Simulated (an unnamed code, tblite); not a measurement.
## A script for Zn₂TeS (GFN1-xTB)

These are simulated results from tblite 0.8.0, not measurements. The cell was built from a prototype and was relaxed with r2SCAN in plane waves (unnamed code). It may be hypothetical. All runs are without spin polarisation.

Space group P-4m2 (No. 115), tetragonal; conventional cell a = 4.082 Å, c = 5.724 Å, 23.85 Å³ an atom. S is surrounded by 4 Zn at 2.39 Å; Zn is surrounded by 2 S at 2.39 Å and 2 Te at 2.60 Å; Te is surrounded by 4 Zn at 2.60 Å.

tblite solves periodic systems at the zone centre alone, so the script builds a cluster of 2×2×2 conventional cells (32 atoms), which folds in a coarse mesh of k points.

run.py reads:

```python
import json
from ase import Atoms
from ase.build import make_supercell
from ase.units import Bohr, GPa, Hartree
from tblite.interface import Calculator

atoms = Atoms(['S', 'Zn', 'Te', 'Zn'],
              cell=[[4.082469, 0.0, -0.0], [0.0, 4.082469, 0.0], [-0.0, 0.0, 5.724302]],
              scaled_positions=[[-0.0, 0.0, 0.0], [-0.0, 0.5, 0.781342], [0.5, 0.5, 0.5], [0.5, 0.0, 0.218658]],
              pbc=True)
cluster = make_supercell(atoms, [[2, 0, 0], [0, 2, 0], [0, 0, 2]])
calc = Calculator('GFN1-xTB', cluster.numbers, cluster.positions / Bohr, lattice=cluster.cell[:] / Bohr, periodic=cluster.pbc)
calc.set('temperature', 0.02 / Hartree)
calc.set('max-iter', 150)
res = calc.singlepoint()
levels = res.get('orbital-energies') * Hartree
nv = round(res.get('orbital-occupations').sum() / 2)
cells = len(cluster) // len(atoms)
out = {'energy_per_cell': res.get('energy') * Hartree / cells, 'homo': levels[nv - 1], 'lumo': levels[nv],
       'stress': (-res.get('virial') * Hartree / cluster.get_volume() / GPa).tolist(), 'charges': res.get('charges')[:len(atoms)].tolist(), 'electrons': 2 * nv / cells}
json.dump(out, open('results.json', 'w'))
for key, value in out.items():
    print(key, value)
```

Command: `python run.py`.

Output:

```
------------------------------------------------------------
  cycle        total energy    energy error   density error
------------------------------------------------------------
      1     -72.92068693148  -7.2808950E+01   7.0471535E-01
      2     -73.89771784012  -9.7703091E-01   2.9289722E-01
      3     -74.01676061632  -1.1904278E-01   1.8240583E-01
      4     -74.01988527183  -3.1246555E-03   5.9174476E-02
      5     -74.04026183762  -2.0376566E-02   2.4027278E-02
      6     -74.04377843725  -3.5165996E-03   2.6498548E-03
      7     -74.04380004983  -2.1612576E-05   1.9405003E-03
      8     -74.04382375998  -2.3710151E-05   4.4572042E-04
      9     -74.04382371347   4.6507481E-08   3.2724995E-04
     10     -74.04382453548  -8.2201231E-07   5.5178793E-05
     11     -74.04382458119  -4.5711317E-08   2.9169015E-05
     12     -74.04382458816  -6.9649815E-09   9.3284419E-06
------------------------------------------------------------

energy_per_cell -251.85438669861324
homo -10.83171023420634
lumo -10.83171013500203
stress [[10.644070400360219, -2.7887423630575065e-06, -4.956996334429392e-06], [-2.788742363113821e-06, 10.644070361097134, 1.9301579217128298e-06], [-4.956996334682765e-06, 1.93015792178329e-06, 9.325347580955084]]
charges [-0.3253335738712652, 0.19747102937733862, -0.06964192564577382, 0.19748837815263154]
electrons 16.0
```

The cycle table is in hartree for the whole cluster, and the lines after it are in eV (the energy for one cell). The printed stress is in GPa and positive in compression, and the pressure is its mean diagonal.

GFN1-xTB gives no gap at the points read. On the same cell, plane-wave PBE (unnamed code, 6×6×4 k points and the special points) gives a gap of 0.97 eV and r2SCAN a gap of 1.42 eV; on shared hosts these took about 11 and 23 core-seconds on the 4-atom cell. Spin-orbit coupling, left out in all these runs, can cut or reorder the gap by tenths of an eV, up to about 1 eV with Pb or Bi. This method closes a gap that PBE finds, a failure in kind.

The same script was run on cells scaled at fixed shape and fractional coordinates:

```json
{"volume (Å³/atom)": "20.99", "energy (meV/atom)": "297.3", "pressure (GPa, positive in compression)": "24.40", "gap (eV)": "0.00"}
{"volume (Å³/atom)": "22.42", "energy (meV/atom)": "117.0", "pressure (GPa, positive in compression)": "16.32", "gap (eV)": "0.00"}
{"volume (Å³/atom)": "23.85", "energy (meV/atom)": "0.0", "pressure (GPa, positive in compression)": "10.20", "gap (eV)": "0.00"}
{"volume (Å³/atom)": "25.28", "energy (meV/atom)": "-70.2", "pressure (GPa, positive in compression)": "5.72", "gap (eV)": "0.00"}
{"volume (Å³/atom)": "26.71", "energy (meV/atom)": "-105.4", "pressure (GPa, positive in compression)": "2.34", "gap (eV)": "0.00"}
```

The minimum lies beyond the largest of these volumes.

xTB was fitted mostly to molecules, and a small cluster samples few k points, so gaps, pressures and kinks along a curve can be far from a solid's.

No spin-orbit coupling is included; it can move band edges with weight on the heavy atoms by tenths of an eV.
